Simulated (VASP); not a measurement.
Input and output of a VASP PBE single-point calculation on AlAs (strained zincblende)

INCAR

```
LASPH = .TRUE.
LCHARG = .FALSE.
PREC = Accurate
ISIF = 2
ENCUT = 520
LWAVE = .FALSE.
NBANDS = 11
SIGMA = 0.02
NSW = 0
IBRION = -1
EDIFF = 1E-7
GGA = PE
NELM = 120
ISMEAR = -1
LREAL = .FALSE.
```

KPOINTS

```
KPOINTS created by Atomic Simulation Environment
0
Gamma
8 8 8
0 0 0
```

KPOINTS_OPT

```
special points
7
Reciprocal
0.0000000000 0.0000000000 0.0000000000 1
-0.5000000000 -0.5000000000 0.0000000000 1
-0.3750000000 -0.3750000000 0.2500000000 1
-0.3750000000 0.0000000000 0.3750000000 1
0.0000000000 0.0000000000 0.5000000000 1
-0.5000000000 -0.2500000000 0.2500000000 1
0.0000000000 0.5000000000 0.5000000000 1
```

POSCAR

```
Al As
 1.0000000000000000
     0.0000000000000000    2.7537568984999998    2.9173748616999999
     2.7537568984999998    0.0000000000000000    2.9173748616999999
     2.7537568984999998    2.7537568984999998    0.0000000000000000
 Al  As
   1   1
Cartesian
  0.0000000000000000  0.0000000000000000  0.0000000000000000
  1.3768784492499999  1.3768784492499999  1.4586874308499997
```

VASP ran with the recommended PBE PAW datasets (8 valence electrons in the cell).

Command

```
mpirun -np 1 vasp_std
```

From OUTCAR

```
k-points           NKPTS =     59   k-points in BZ     NKDIM =     59   number of bands    NBANDS=     11

   NELECT =       8.0000    total number of electrons

   dimension x,y,z NGX =    30 NGY =   30 NGZ =   30
   dimension x,y,z NGXF=    60 NGYF=   60 NGZF=   60

  energy-cutoff  :      520.00
  volume of cell :       44.25
      direct lattice vectors                 reciprocal lattice vectors
     0.000000000  2.753756898  2.917374862    -0.181570131  0.181570131  0.171386957
     2.753756898  0.000000000  2.917374862     0.181570131 -0.181570131  0.171386957
     2.753756898  2.753756898  0.000000000     0.181570131  0.181570131 -0.171386957

 k-points in reciprocal lattice and weights: KPOINTS created by Atomic Simulation Env
   0.00000000  0.00000000  0.00000000       0.002
   0.12500000  0.00000000  0.00000000       0.016
   0.25000000  0.00000000  0.00000000       0.016
   0.37500000  0.00000000  0.00000000       0.016
   0.50000000  0.00000000  0.00000000       0.008
   0.12500000  0.12500000  0.00000000       0.004
   0.25000000  0.12500000  0.00000000       0.016
   0.37500000  0.12500000  0.00000000       0.016
   ...

 E-fermi :   4.6231

 k-point     1 :       0.0000    0.0000    0.0000
  band No.  band energies     occupation
      1      -7.8978      2.00000
      2       3.8971      2.00000
      3       4.2131      2.00000
      4       4.2131      2.00000
      5       6.3337      0.00000
      6       8.4205      0.00000
      7       8.4205      0.00000
      8       8.5056      0.00000
      9      12.5760      0.00000
     10      13.1152      0.00000
     11      13.7133      0.00000

 k-point     2 :       0.1250    0.0000    0.0000
  band No.  band energies     occupation
      1      -7.7395      2.00000
      2       2.6671      2.00000
      3       3.8185      2.00000
      4       4.0753      2.00000
      5       7.0373      0.00000
      6       8.6476      0.00000
      7       8.7200      0.00000
      8       8.9807      0.00000
      9      12.1023      0.00000
     10      12.9662      0.00000
     11      13.8331      0.00000

 k-point     3 :       0.2500    0.0000    0.0000
  band No.  band energies     occupation
      1      -7.2991      2.00000
      2       0.6757      2.00000
      3       3.4309      2.00000
      4       3.8048      2.00000
      5       6.7818      0.00000
      6       8.9606      0.00000
      7       9.1730      0.00000
      8      10.6975      0.00000
      9      12.3200      0.00000
     10      12.5931      0.00000
     11      13.6893      0.00000

 k-point     4 :       0.3750    0.0000    0.0000
  band No.  band energies     occupation
      1      -6.7252      2.00000
      2      -0.9163      2.00000
      3       3.1259      2.00000
      4       3.5917      2.00000
      5       6.3988      0.00000
      6       8.7840      0.00000
      7       9.1521      0.00000
      8      11.9215      0.00000
      9      13.6060      0.00000
     10      13.6700      0.00000
     11      14.3769      0.00000

 k-point     5 :       0.5000    0.0000    0.0000
  band No.  band energies     occupation
      1      -6.4154      2.00000
      2      -1.5754      2.00000
      3       3.0149      2.00000
      4       3.5152      2.00000
      5       6.2560      0.00000
      6       8.6662      0.00000
      7       9.0483      0.00000
      8      11.9305      0.00000
      9      15.2517      0.00000
     10      15.5282      0.00000
     11      16.0450      0.00000

 k-point     6 :       0.1250    0.1250    0.0000
  band No.  band energies     occupation
      1      -7.7009      2.00000
      2       2.5608      2.00000
      3       3.7390      2.00000
      4       3.7390      2.00000
      5       7.6903      0.00000
      6       7.9237      0.00000
      7       9.2330      0.00000
      8       9.2330      0.00000
      9      10.9369      0.00000
     10      13.9707      0.00000
     11      14.0995      0.00000

 k-point     7 :       0.2500    0.1250    0.0000
  band No.  band energies     occupation
      1      -7.3647      2.00000
      2       1.1479      2.00000
      3       3.2122      2.00000
      4       3.3843      2.00000
      5       7.6472      0.00000
      6       8.3717      0.00000
      7       9.6427      0.00000
      8       9.9253      0.00000
      9      11.4444      0.00000
     10      13.7758      0.00000
     11      14.9564      0.00000

 k-point     8 :       0.3750    0.1250    0.0000
  band No.  band energies     occupation
      1      -6.8258      2.00000
      2      -0.4073      2.00000
      3       2.5800      2.00000
      4       3.2000      2.00000
      5       7.3978      0.00000
      6       8.4256      0.00000
      7      10.0238      0.00000
      8      10.6845      0.00000
      9      13.2502      0.00000
     10      14.4380      0.00000
     11      14.6162      0.00000

 k-point     9 :       0.5000    0.1250    0.0000
  band No.  band energies     occupation
      1      -6.3710      2.00000
      2      -1.3801      2.00000
      3       2.1391      2.00000
      4       3.2420      2.00000
      5       7.2722      0.00000
      6       8.3368      0.00000
      7       9.6916      0.00000
      8      12.2730      0.00000
      9      13.8431      0.00000
     10      15.4876      0.00000
     11      15.6435      0.00000

 k-point    10 :      -0.3750    0.1250    0.0000
  band No.  band energies     occupation
      1      -6.4509      2.00000
      2      -1.1956      2.00000
      3       2.0017      2.00000
      4       3.4856      2.00000
      5       7.3369      0.00000
      6       8.5932      0.00000
      7       9.4585      0.00000
      8      12.0054      0.00000
      9      13.2618      0.00000
     10      13.9736      0.00000
     11      16.1584      0.00000

 k-point    11 :      -0.2500    0.1250    0.0000
  band No.  band energies     occupation
      1      -6.9687      2.00000
      2       0.0369      2.00000
      3       2.2125      2.00000
      4       3.8382      2.00000
      5       7.5921      0.00000
      6       8.9630      0.00000
      7       9.2870      0.00000
      8      10.5089      0.00000
      9      11.8561      0.00000
     10      13.9097      0.00000
     11      15.2424      0.00000

 k-point    12 :      -0.1250    0.1250    0.0000
  band No.  band energies     occupation
      1      -7.4728      2.00000
      2       1.6283      2.00000
      3       2.8514      2.00000
      4       4.1143      2.00000
      5       7.7458      0.00000
      6       8.3858      0.00000
      7       8.8504      0.00000
      8       9.9709      0.00000
      9      11.8980      0.00000
     10      13.0596      0.00000
     11      14.6828      0.00000

 k-point    13 :       0.2500    0.2500    0.0000
  band No.  band energies     occupation
      1      -7.1465      2.00000
      2       0.6676      2.00000
      3       2.9383      2.00000
      4       2.9383      2.00000
      5       6.8640      0.00000
      6       7.9944      0.00000
      7      11.0116      0.00000
      8      11.0116      0.00000
      9      11.3048      0.00000
     10      14.7413      0.00000
     11      16.2467      0.00000

 k-point    14 :       0.3750    0.2500    0.0000
  band No.  band energies     occupation
      1      -6.7048      2.00000
      2      -0.3200      2.00000
      3       2.1720      2.00000
      4       2.6913      2.00000
      5       6.8109      0.00000
      6       8.1690      0.00000
      7      10.6998      0.00000
      8      11.5880      0.00000
      9      13.6805      0.00000
     10      15.3486      0.00000
     11      16.5353      0.00000

 k-point    15 :       0.5000    0.2500    0.0000
  band No.  band energies     occupation
      1      -6.2391      2.00000
      2      -1.0910      2.00000
      3       1.2142      2.00000
      4       2.7164      2.00000
      5       6.9150      0.00000
      6       9.6649      0.00000
      7      10.5139      0.00000
      8      11.3006      0.00000
      9      14.4029      0.00000
     10      15.6335      0.00000
     11      16.9501      0.00000

 k-point    16 :      -0.3750    0.2500    0.0000
  band No.  band energies     occupation
      1      -6.1264      2.00000
      2      -1.1712      2.00000
      3       0.7075      2.00000
      4       3.0031      2.00000
      5       7.2808      0.00000
      6       9.9270      0.00000
      7      10.8115      0.00000
      8      11.9080      0.00000
      9      12.9805      0.00000
     10      13.2871      0.00000
     11      16.4177      0.00000

 ...

  Total        1.6240793      1.6240793      0.6589219      0.0000000      0.0000000     -0.0000000
  in kB       58.8090784     58.8090784     23.8600351      0.0000000      0.0000000     -0.0000000
  external PRESSURE =      47.1593973 kB  Pullay stress =       0.0000000 kB

 POSITION                                       TOTAL-FORCE (eV/Angst)
 -----------------------------------------------------------------------------------
      0.00000      0.00000      0.00000         0.000000      0.000000      0.000000
      1.37688      1.37688      1.45869        -0.000000     -0.000000     -0.000000
 -----------------------------------------------------------------------------------
    total drift:                               -0.000000     -0.000000     -0.000000

  FREE ENERGIE OF THE ION-ELECTRON SYSTEM (eV)
  ---------------------------------------------------
  free  energy   TOTEN  =        -9.3296172834 eV

  energy  without entropy=       -9.3296172834  energy(sigma->0) =       -9.32961728
```

```json
{
 "gap between bands v and c": "1.19 eV",
 "least direct gap": "2.12 eV",
 "pressure": "4.7 GPa"
}
```

Band v is the last that the valence electrons fill when counted band by band, and c is the next.

The run took about 36 s on one core of a shared host (Intel Xeon Platinum 8488C) and held 0.2 GiB at most.
